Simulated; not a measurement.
# Two states of OsSCl

```
CELL_PARAMETERS angstrom
7.15140 0.03284 -0.02029
0.01693 3.82609 -0.02764
-0.02616 -0.06913 9.26906
ATOMIC_POSITIONS crystal
S 0.83835 0.27989 0.97583
S 0.66970 0.82124 0.44425
S 0.27413 0.24531 0.56430
S 0.18608 0.72356 0.03920
Os 0.15553 0.22747 0.87456
Os 0.39264 0.72744 0.36918
Os 0.62457 0.15853 0.62334
Os 0.82056 0.75451 0.14817
Cl 0.53419 0.25264 0.16832
Cl 0.96737 0.80015 0.68955
Cl 0.02011 0.25314 0.31681
Cl 0.49478 0.72950 0.82141
```

Single point with LDA, with U_eff = 1.18 eV on Os d (all-electron-ortho-atomic projectors). Cutoff 420 eV, PAW datasets, 3×5×2 (shifted by 0, 0.5, 0 steps) k mesh, fermi-dirac filling (width 0.1 eV).

State A: no moments (no spin polarisation). State B: Os8 up (collinear spin).

Question: Compare the two self-consistent states.

Answer: State B is lower by 6.5 meV an atom at zero smearing; in free energy at this smearing B lies -4.2 meV an atom from A. So small a gap isn't resolved on this mesh where a state is a metal.

| state | free energy (meV/atom) | largest moment in a small sphere (μB) | net moment (μB/cell) | gap on mesh (eV) | pressure (GPa) | largest force (eV/Å) |
| --- | --- | --- | --- | --- | --- | --- |
| A | 4.2 | 0.00 | 0.00 | metal | -18.2 | 3.97 |
| B | 0.0 | 1.00 | 1.55 | metal | -17.6 | 4.03 |

Origin: a cell with some sites substituted, so it need not be a known compound. Caveats: the k mesh is coarse if the cell is a metal; atoms or cell far from equilibrium.

Of two timed runs behind this (inputs of 12 atoms), the shorter took 27 s of wall time and the longer 2.4 min, on 2 threads of Arm Neoverse V1. Launch command: `dft run input.yaml --threads 2 --pin off --max-ram 5120MiB --backend cpu --events-out ev --progress --plain --runs-dir out`. The hosts were shared with other jobs. The program was a development build.
